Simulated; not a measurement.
## Formation energy of CrB-type YGe

The computed numbers are results of PBE, scalar-relativistic (no spin polarisation) in a plane-wave PAW code at 420 eV, Γ-centred 10×10×8 mesh, 0.05 eV Gaussian smearing. The datasets are the program's generated set soft_2.

The start was a prototype's sites filled with these elements, not a measured cell.

The structure is orthorhombic, space group Cmcm (No. 63). Conventional cell: a = 4.282 Å, b = 10.762 Å, c = 3.978 Å, α = 90.00°, β = 90.00°, γ = 90.00°. Around Y (site symmetry m2m) lie 7 Ge at 2.97 to 3.22 Å. Ge (site symmetry m2m) has 2 Ge at 2.71 Å and 5 Y at 2.97 to 2.98 Å as nearest neighbours. (Neighbours are counted to 15 % beyond the shortest distance.)

The elements were computed in their standard states with the same datasets, cutoff and functional. Absolute energies hang on the potentials; compare differences alone.

Energy of the relaxed cell (4 atoms, smearing extrapolated to zero): -16290.922 eV. Elements, in eV/atom: Y -3848.670, Ge -4294.984.

Question: What is the formation energy?

Answer: [-16290.922 − (2 × -3848.670 + 2 × -4294.984)] / 4 = -0.90 eV/atom, or -87 kJ per mole of atoms.

The value is for 0 K, without zero-point energy. A negative value shows stability against the elements alone, not against other compounds or structures.

Timing: the PBE single point behind this (4 atoms in its input) took 62 s of wall time on 2 threads of Arm Neoverse V2, with a peak memory of 1.1 GiB. Command: `dft run input.yaml --threads 2 --pin off --max-ram 2662MiB --backend cpu --events-out ev --progress --plain --runs-dir out`. The host was shared with other jobs. The program was a development build.
